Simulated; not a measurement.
Level of theory: DFT PBE, scalar-relativistic, plane waves, PAW. All cells share a 420 eV cutoff and Γ-centred k meshes spaced at most about 0.3 Å⁻¹ (about 0.25 or finer for metals, 2π included). No spin polarisation.

Temperature and zero-point effects are left out.

Question: Order these relaxed structures of Al3Ru4 by energy, lowest first, with the energy over the lowest of them.
A.

Space group I4/mmm (No. 139). a = 2.976 Å, b = 2.976 Å, c = 21.503 Å, α = 90.00°, β = 90.00°, γ = 90.00°
| atom | site | symmetry | x | y | z |
| --- | --- | --- | --- | --- | --- |
| Al | 2a | 4/mmm | 0.0000 | 0.0000 | 0.0000 |
| Al | 4e | 4mm | 0.0000 | 0.0000 | 0.1368 |
| Ru | 4e | 4mm | 0.5000 | 0.5000 | 0.0702 |
| Ru | 4e | 4mm | 0.5000 | 0.5000 | 0.2129 |

B.

Space group R-3m:H (No. 166). a = 4.216 Å, b = 4.216 Å, c = 18.731 Å, α = 90.00°, β = 90.00°, γ = 120.00°
```csv
atom,site,symmetry,x,y,z
Al,6c,3m,0.6667,0.3333,0.7582
Al,3a,-3m,0.0000,0.0000,0.0000
Ru,6c,3m,0.0000,0.0000,0.7172
Ru,6c,3m,0.3333,0.6667,0.8072
```

C.

Space group P-3m1 (No. 164). a = 2.830 Å, b = 2.830 Å, c = 14.160 Å, α = 90.00°, β = 90.00°, γ = 120.00°
| atom | site | symmetry | x | y | z |
| --- | --- | --- | --- | --- | --- |
| Al | 2c | 3m. | 0.0000 | 0.0000 | 0.2175 |
| Al | 1b | -3m. | 0.0000 | 0.0000 | 0.5000 |
| Ru | 2d | 3m. | 0.3333 | 0.6667 | 0.3581 |
| Ru | 2d | 3m. | 0.6667 | 0.3333 | 0.9264 |

Answer: A (0 meV/atom), B (83 meV/atom), C (186 meV/atom). Counting all near atoms (those within 1.25 times the shortest distance at each site; a plus sign parts nearer from farther groups; a slash parts the counts of unlike sites): A has Al 8+5/8+6, Ru 8+6; B has Al 14/8+6, Ru 8+6; C has Al 12, Ru 12. All come from invented guesses.

Cells relaxed within their symmetry can be saddle points. Some candidate types were left out of the draw beforehand, so a known form may be missing.
